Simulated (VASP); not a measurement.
# C3ClH3 in VASP: relaxation of the atoms with PBE+D3

Aim: the relaxation of the atoms of C3ClH3 with PBE+D3.

All numbers are computed with VASP 6.6.1; they aren't measurements. Logs are shortened: lines on timing, memory, paths and dates and some standing lists are left out, and cuts for length are marked.

**1. The structure**

The cell holds a molecule in a box, 7 atoms: a = 14.544 Å, b = 15.044 Å, c = 15.544 Å, α = 90.00°, β = 90.00°, γ = 90.00°.

**2. Relaxation of the atoms, PBE+D3**

The input, INCAR:

```
SYSTEM = H3C3Cl
PREC = Accurate
ENCUT = 400
EDIFF = 1E-7
ISMEAR = 0
SIGMA = 0.01
LREAL = .FALSE.
LASPH = .TRUE.
NELM = 60
ALGO = Normal
ISIF = 2
LWAVE = .FALSE.
LCHARG = .FALSE.
GGA = PE
IVDW = 11
IBRION = 2
NSW = 120
EDIFFG = -0.03
ISYM = 0
```

The input, KPOINTS:

```
regular mesh
0
G
  1 1 1
  0 0 0
```

The input, POSCAR:

```
H3C3Cl
1.0
   14.5438257926      0.0000000000      0.0000000000
    0.0000000000     15.0438257926      0.0000000000
    0.0000000000      0.0000000000     15.5438257926
C Cl H
3 1 3
Selective dynamics
Direct
    0.5747489788      0.4197757299      0.5307713943  F F F
    0.5179125635      0.4734946169      0.5107630364  T T T
    0.4525884745      0.5405748450      0.4859251127  T T T
    0.5117268698      0.6403742677      0.4528532701  T T T
    0.6232167316      0.3715712486      0.5486746165  T T T
    0.4083657238      0.5588102153      0.5398024885  T T T
    0.4114406579      0.5186644350      0.4312100815  T T T
```

Potentials or basis: VASP PAW PBE potentials, release 64 (C, Cl, H).

Started as:

```console
$ cat potpaw_PBE.64/C/POTCAR potpaw_PBE.64/Cl/POTCAR potpaw_PBE.64/H/POTCAR > POTCAR
$ mpirun -np 1 vasp_gam > vasp.out
```

OUTCAR:

```text
SYSTEM = H3C3Cl
   PREC = Accurate
   ENCUT = 400
   EDIFF = 1E-7
   ISMEAR = 0
   LREAL = .FALSE.
   LASPH = .TRUE.
   NELM = 60
   ISIF = 2
   GGA = PE
   IVDW = 11
   IBRION = 2
   NSW = 120
   EDIFFG = -0.03
   ISYM = 0
 IVDW          = 11

 ion  position               nearest neighbor table
   1  0.575  0.420  0.531-   5 1.05   2 1.20
   2  0.518  0.473  0.511-   1 1.20   3 1.44
   3  0.453  0.541  0.486-   7 1.09   6 1.09   2 1.44   4 1.81
   4  0.512  0.640  0.453-   3 1.81
   5  0.623  0.372  0.549-   1 1.05
   6  0.408  0.559  0.540-   3 1.09
   7  0.411  0.519  0.431-   3 1.09

IMPORTANT INFORMATION: All symmetrisations will be switched off!
NOSYMM: (Re-)initialisation of all symmetry stuff for point group C_1.

----------------------------------------------------------------------------------------

                                     Primitive cell

  volume of cell :    3400.9080

  direct lattice vectors                    reciprocal lattice vectors
    14.543825793  0.000000000  0.000000000     0.068757699  0.000000000  0.000000000
     0.000000000 15.043825793  0.000000000     0.000000000  0.066472453  0.000000000
     0.000000000  0.000000000 15.543825793     0.000000000  0.000000000  0.064334226

  length of vectors
    14.543825793 15.043825793 15.543825793     0.068757699  0.066472453  0.064334226

  position of ions in fractional coordinates (direct lattice)
     0.574748979  0.419775730  0.530771394
     0.517912563  0.473494617  0.510763036
     0.452588474  0.540574845  0.485925113
     0.511726870  0.640374268  0.452853270
     0.623216732  0.371571249  0.548674617
     0.408365724  0.558810215  0.539802489
     0.411440658  0.518664435  0.431210081

  ion indices of the primitive-cell ions
   primitive index   ion index
                 1           1
                 2           2
                 3           3
                 4           4
                 5           5
                 6           6
                 7           7

----------------------------------------------------------------------------------------

 KPOINTS: regular mesh

Automatic generation of k-mesh.
 Grid dimensions read from file:
 generate k-points for:    1    1    1

 Generating k-lattice:

  Cartesian coordinates                     Fractional coordinates (reciprocal lattice)
     0.068757699  0.000000000  0.000000000     1.000000000  0.000000000  0.000000000
     0.000000000  0.066472453  0.000000000     0.000000000  1.000000000  0.000000000
     0.000000000  0.000000000  0.064334226     0.000000000  0.000000000  1.000000000

  Length of vectors
     0.068757699  0.066472453  0.064334226

  Shift w.r.t. Gamma in fractional coordinates (k-lattice)
     0.000000000  0.000000000  0.000000000

 Subroutine IBZKPT returns following result:
 ===========================================

 Found      1 irreducible k-points:

 Following reciprocal coordinates:
            Coordinates               Weight
  0.000000  0.000000  0.000000      1.000000
   k-points           NKPTS =      1   k-points in BZ     NKDIM =      1   number of bands    NBANDS=     15
   number of dos      NEDOS =    301   number of ions     NIONS =      7
   total plane-waves  NPLWV = ******
   dimension x,y,z NGX =    96 NGY =   98 NGZ =  108
   dimension x,y,z NGXF=   192 NGYF=  196 NGZF=  216
   ions per type =               3   1   3
   NGX,Y,Z   is equivalent  to a cutoff of  10.97, 10.83, 11.55 a.u.
   NGXF,Y,Z  is equivalent  to a cutoff of  21.95, 21.66, 23.10 a.u.
 SYSTEM =  H3C3Cl
   PREC   = accura    normal or accurate (medium, high low for compatibility)
   ISTART =      0    job   : 0-new  1-cont  2-samecut
   ICHARG =      2    charge: 1-file 2-atom 10-const
   ISPIN  =      1    spin polarized calculation?
   LNONCOLLINEAR =      F non collinear calculations
   LSORBIT =      F    spin-orbit coupling
   LASPH  =      T    aspherical Exc in radial PAW
   ENCUT  =  400.0 eV  29.40 Ry    5.42 a.u.  23.72 24.53 25.35*2*pi/ulx,y,z
   NELM   =     60;   NELMIN=  2; NELMDL= -5     # of ELM steps
   EDIFF  = 0.1E-06   stopping-criterion for ELM
   LREAL  =      F    real-space projection
   EDIFFG = -.3E-01   stopping-criterion for IOM
   NSW    =    120    number of steps for IOM
   IBRION =      2    ionic relax: 0-MD 1-quasi-New 2-CG
   NFREE  =      1    steps in history (QN), initial steepest desc. (CG)
   ISIF   =      2    stress and relaxation
   ISYM   =      0    0-nonsym 1-usesym 2-fastsym
   POTIM  = 0.5000    time-step for ionic-motion
   TEBEG  =    0.0;   TEEND  =   0.0 temperature during run
   PSTRESS=    0.0 pullay stress
   NELECT =      22.0000    total number of electrons
   NUPDOWN=      -1.0000    fix difference up-down
   EMIN   =  10.00;   EMAX   =-10.00  energy-range for DOS
   EFERMI =   0.00;   METHOD = LEGACY
   ISMEAR =     0;   SIGMA  =   0.01  broadening in eV -4-tet -1-fermi 0-gaus
   EFERMI_NEDOS =   21; number of points for ismear=-14 and -15
   IALGO  =     38    algorithm
   IMIX   =      4    mixing-type and parameters
     AMIX     =   0.40;   BMIX     =  1.00
     AMIX_MAG =   1.60;   BMIX_MAG =  1.00
  volume/ion in A,a.u.               =     485.84      3278.64
  Fermi-wavevector in a.u.,A,eV,Ry     =   0.305036  0.576434  1.265979  0.093047
  Thomas-Fermi vector in A             =   1.177685
   LORBIT       =      0    0 simple, 1 ext, 2 COOP (PROOUT), +10 PAW based schemes
   GGA     = PE    functional components
   LHFCALC =     F    Hartree Fock is set to
   AEXX    =    0.0000 exact exchange contribution
   IVDW    =    11    specifies the selected vdW correction
   LEPSILON=     F    determine dielectric tensor
   LRPA    =     F    only Hartree local field effects (RPA)
 conjugate gradient relaxation of ions
 non-spin polarized calculation
 Gauss-broadening in eV      SIGMA  =   0.01
  energy-cutoff  :      400.00
  volume of cell :     3400.91
 maximum number of plane-waves:     30901
 NGX is ok and might be reduce to    96
   NGX = 47   NGY = 49   NGZ = 51

--------------------------------------- Ionic step        1  -------------------------------------------

 number of electron      22.0000002 magnetization

 Free energy of the ion-electron system (eV)
  ---------------------------------------------------
  ext. energy  EPLUGINS =         0.00000000
  ---------------------------------------------------
  free energy    TOTEN  =       -38.13024453 eV

  energy without entropy =      -38.13024453  energy(sigma->0) =      -38.13024453

------------------------ aborting loop because EDIFF is reached ----------------------------------------

 Edisp (eV)   -0.03650

 E8    (eV) :    -0.0256

  FORCE on cell =-STRESS in cart. coord.  units (eV):
  Direction    XX          YY          ZZ          XY          YZ          ZX
  --------------------------------------------------------------------------------------
  -------------------------------------------------------------------------------------
  Total       0.92381     1.21031    -0.18177    -1.39977    -0.62069     0.53736
  in kB       0.43521     0.57018    -0.08563    -0.65944    -0.29241     0.25315
  external pressure =        0.31 kB  Pullay stress =        0.00 kB
[... 112 lines left out ...]
  FREE ENERGIE OF THE ION-ELECTRON SYSTEM (eV)
  ---------------------------------------------------
  free  energy   TOTEN  =       -38.1774214866 eV

  energy  without entropy=      -38.1774214866  energy(sigma->0) =      -38.17742149

[... ionic steps 4 to 29 ...]

--------------------------------------- Ionic step       30  -------------------------------------------

 number of electron      22.0000001 magnetization

------------------------ aborting loop because EDIFF is reached ----------------------------------------

 Edisp (eV)   -0.03653

 E8    (eV) :    -0.0254
[... 79 lines left out ...]
  energy  without entropy=      -38.1961176012  energy(sigma->0) =      -38.19611760

--------------------------------------- Ionic step       32  -------------------------------------------

 number of electron      22.0000001 magnetization

 Free energy of the ion-electron system (eV)
  ---------------------------------------------------
  ext. energy  EPLUGINS =         0.00000000
  ---------------------------------------------------
  free energy    TOTEN  =       -38.15964524 eV

  energy without entropy =      -38.15964524  energy(sigma->0) =      -38.15964524

 E-fermi :  -6.7010     XC(G=0):  -0.4256

 val. band max:       -6.7855670620   @ k =   0.0000   0.0000   0.0000
 cond. band min:      -1.5696286996   @ k =   0.0000   0.0000   0.0000
 fundamental gap:      5.2159383625
 Fermi energy:        -6.7010046406

 k-point     1 :       0.0000    0.0000    0.0000
  band No.  band energies     occupation
      1     -21.6312      2.00000
      2     -19.0559      2.00000
      3     -17.2050      2.00000
      4     -13.3823      2.00000
      5     -11.9400      2.00000
      6     -11.6350      2.00000
      7     -10.7971      2.00000
      8      -7.4467      2.00000
      9      -7.3690      2.00000
     10      -6.9440      2.00000
     11      -6.7856      2.00000
     12      -1.5696      0.00000
     13      -0.5676      0.00000
     14      -0.4029      0.00000
     15       0.0723      0.00000
[... 36 lines left out ...]
  FREE ENERGIE OF THE ION-ELECTRON SYSTEM (eV)
  ---------------------------------------------------
  free  energy   TOTEN  =       -38.1961630964 eV

  energy  without entropy=      -38.1961630964  energy(sigma->0) =      -38.19616310

 reached required accuracy - stopping structural energy minimisation
```

Run time: 37 min. Hardware: 1 thread of Intel Xeon Platinum 8488C (Sapphire Rapids), shared host; peak memory 2 GiB.

Results:

```yaml
Free_energy: -38.1962 eV
Energy_gained_by_relaxing: 4.2 meV/atom
Ionic_steps: 32
Gap_between_the_frontier_levels: 5.22 eV
Dispersion_energy_per_atom: -0.005 eV
```

The path:
```csv
step,energy change (eV),largest force (eV/Å),pressure (GPa)
1,0.0000,1.0264,0.03
2,0.1268,5.7742,-0.05
3,-0.0107,0.5011,0.01
4,-0.0105,1.6271,-0.02
5,-0.0175,0.7096,-0.01
6,-0.0203,0.4189,-0.01
7,-0.0213,0.2645,-0.03
8,-0.0226,0.2109,-0.03
9,-0.0235,0.2797,-0.03
10,-0.0247,0.1434,-0.03
11,-0.0249,0.1403,-0.03
12,-0.0257,0.1113,-0.03
13,-0.0268,0.1115,-0.03
14,-0.0270,0.1393,-0.03
15,-0.0270,0.1202,-0.03
16,-0.0273,0.0614,-0.03
17,-0.0273,0.0984,-0.03
18,-0.0276,0.0725,-0.03
19,-0.0280,0.0751,-0.03
20,-0.0281,0.0809,-0.03
21,-0.0284,0.0521,-0.03
22,-0.0286,0.0770,-0.03
23,-0.0286,0.0639,-0.03
24,-0.0288,0.1314,-0.03
25,-0.0288,0.1401,-0.03
26,-0.0289,0.1068,-0.03
27,-0.0291,0.0654,-0.03
28,-0.0291,0.1500,-0.03
29,-0.0292,0.0853,-0.03
30,-0.0293,0.0567,-0.03
31,-0.0294,0.0482,-0.03
32,-0.0294,0.0405,-0.03
```

Final structure:
```xyz
7
Lattice="14.5438 0.0000 0.0000 0.0000 15.0438 0.0000 0.0000 0.0000 15.5438" Properties=species:S:1:pos:R:3 pbc="T T T"
C     8.3590    6.3150    8.2502
C     7.5558    7.1601    7.9267
C     6.5902    8.1627    7.5427
Cl    7.3732    9.7072    7.0110
H     9.0785    5.5745    8.5339
H     5.9296    8.4226    8.3807
H     5.9739    7.8215    6.6995
```

Caveat: the cutoff is under 1.25 times the usual one of these potentials, so pressure, stress and relaxed cells hold a basis-set (Pulay) error; the standard files for N, O and F lose accuracy on very short bonds. As with any semilocal functional, this PBE gap is likely too small.
